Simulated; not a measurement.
All numbers below come from DFT PBE, scalar-relativistic, plane waves, PAW. All cells share a 420 eV cutoff and Γ-centred k meshes spaced at most about 0.3 Å⁻¹ (about 0.25 or finer for metals, 2π included). No spin polarisation in the final relaxations.

These are static total energies at zero pressure.

Two relaxed structures of Zr2F3:

1.

```yaml
crystal:
  lattice:
    - [2.92762, 1.69026, 2.34662]
    - [-2.92762, 1.69026, 2.34662]
    - [0.00000, -3.38053, 2.34662]
  atoms:
    - { symbol: Zr, position: [0.26918, 0.26918, 0.26918] }
    - { symbol: Zr, position: [0.73082, 0.73082, 0.73082] }
    - { symbol: F, position: [0.00000, 0.24975, 0.75025] }
    - { symbol: F, position: [0.75025, 0.00000, 0.24975] }
    - { symbol: F, position: [0.24975, 0.75025, 0.00000] }
```

2.

```yaml
crystal:
  lattice:
    - [3.00452, 0.00000, 0.00000]
    - [-1.50226, 2.60199, 0.00000]
    - [0.00000, 0.00000, 9.85054]
  atoms:
    - { symbol: Zr, position: [0.66667, 0.33333, 0.80632] }
    - { symbol: Zr, position: [0.33333, 0.66667, 0.19368] }
    - { symbol: F, position: [0.00000, 0.00000, 0.00000] }
    - { symbol: F, position: [0.66667, 0.33333, 0.34248] }
    - { symbol: F, position: [0.33333, 0.66667, 0.65752] }
```

Problem. Which is lower in energy, and by how much?

Solution. Cell 2 is lower, by 168 meV/atom. Cell 1 has space group R32 (No. 155), 13.9 Å³/atom and no gap on its mesh; cell 2 has space group P-3m1 (No. 164), 15.4 Å³/atom and no gap. Counting F atoms around Zr (those within 1.25 times the shortest such distance or 1.15 times the sum of covalent radii, 1.27 where that leaves under three; a plus sign parts nearer from farther groups), cell 1 has Zr 6 and cell 2 has Zr 3+3. Both come from invented guesses.

Weakly bound directions are ill-defined at this level, which has no dispersion term (P-3m1), and this can change margins and order among such cells. In R32, P-3m1 an odd number of electrons in the primitive cell allows no gap without spin; a larger cell or a magnetic state could open one. Cells relaxed within their symmetry can be saddle points.

Of two of the runs behind this (PBE cell relaxation; inputs of 5 atoms), the shorter needed 3.4 min of wall time and the longer 5.3 min, on one thread of Intel Xeon at 2.5 GHz (Skylake/Cascade Lake). Launch command: `dft run input.yaml --threads 1 --pin off --max-ram 2560MiB --backend cpu --events-out ev --progress --plain --runs-dir out`. The hosts were shared, and the program was a development build.
